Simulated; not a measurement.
MgSe in the zincblende structure, relaxed with r2SCAN. Space group F-43m (No. 216), cubic; a = 5.947 Å in the conventional setting, 26.29 Å³ an atom. Mg is surrounded by 4 Se at 2.58 Å; Se is surrounded by 4 Mg at 2.58 Å.

The axes x, y and z are those of this cell:
```yaml
crystal:
  lattice:
    - [0.00000, 2.97354, 2.97354]
    - [2.97354, 0.00000, 2.97354]
    - [2.97354, 2.97354, 0.00000]
  atoms:
    - { symbol: Mg, position: [0.00000, 0.00000, 0.00000] }
    - { symbol: Se, position: [0.25000, 0.25000, 0.25000] }
```

Unstrained: The PBE gap is direct at Γ: 2.647 eV. With r2SCAN the gap is 3.334 eV and direct, at Γ. With HSE06 the gap is 3.620 eV and direct, at Γ. Meshes: PBE 8×8×8, r2SCAN 8×8×8, HSE06 6×6×6. Strains are changes of length per length. After each strain the atoms were relaxed again with r2SCAN within the symmetry that the strain leaves, so tilts or polar shifts that break it weren't tested; points keep the names that they have in the unstrained zone. Values at 0 K without nuclear motion; spin polarisation is off, and the phase may be a hypothetical one.

(1) One strain changed the r2SCAN stress by xx -3.51, yy -2.06, zz -2.06 GPa (compression positive) and the gap by -0.310 eV (PBE), -0.331 eV (r2SCAN), -0.335 eV (HSE06). Which kind of strain was it, and roughly how large?

(2) Apply uniaxial +1.92 % along [111], other directions held. How far does the gap move, against the unstrained cell?

(3) Estimate what biaxial +1.43 % in x and y, z held does to the gap.

Results:

(1) Uniaxial +5.77 % along x, other directions held. The pattern of the stress gives the kind; the size needs the stiffness, so it is an estimate.

(2) PBE: the gap goes from 2.647 to 2.523 eV (-0.124 eV); with r2SCAN the top three valence levels at Γ, degenerate before, become 2+1 from the top over 114 meV. r2SCAN: the gap goes from 3.334 to 3.201 eV (-0.133 eV). HSE06: the gap goes from 3.620 to 3.487 eV (-0.133 eV). The r2SCAN energy rises by 2.5 meV an atom.

(3) PBE: the gap goes from 2.647 to 2.500 eV (-0.147 eV); with r2SCAN the top three valence levels at Γ, degenerate before, become 1+2 from the top over 38 meV. r2SCAN: the gap goes from 3.334 to 3.176 eV (-0.158 eV). HSE06: the gap goes from 3.620 to 3.461 eV (-0.159 eV). The r2SCAN energy rises by 3.5 meV an atom.

Spin-orbit coupling is left out.

The meshes of the hybrids are coarse, so their gaps aren't converged to the digits shown.

The splittings at Γ are without spin-orbit coupling, which regroups them where it is of like size or larger.

Wall time of the runs with 2 atoms in the input: PBE single point (4 runs), 1.2 to 1.6 s each; r2SCAN single point (4 runs), 2.6 to 3.6 s each; HSE06 single point (4 runs), 27 to 38 s each. They ran on 4 threads of Arm Neoverse V1 (where recorded). Launch command of the longest: `dft run input.yaml --threads 4 --pin off --max-ram 4608MiB --backend cpu --events-out ev --progress --plain --runs-dir out`. This isn't a like-for-like benchmark. Some hosts were shared, so the times are rough. The program was a development build.
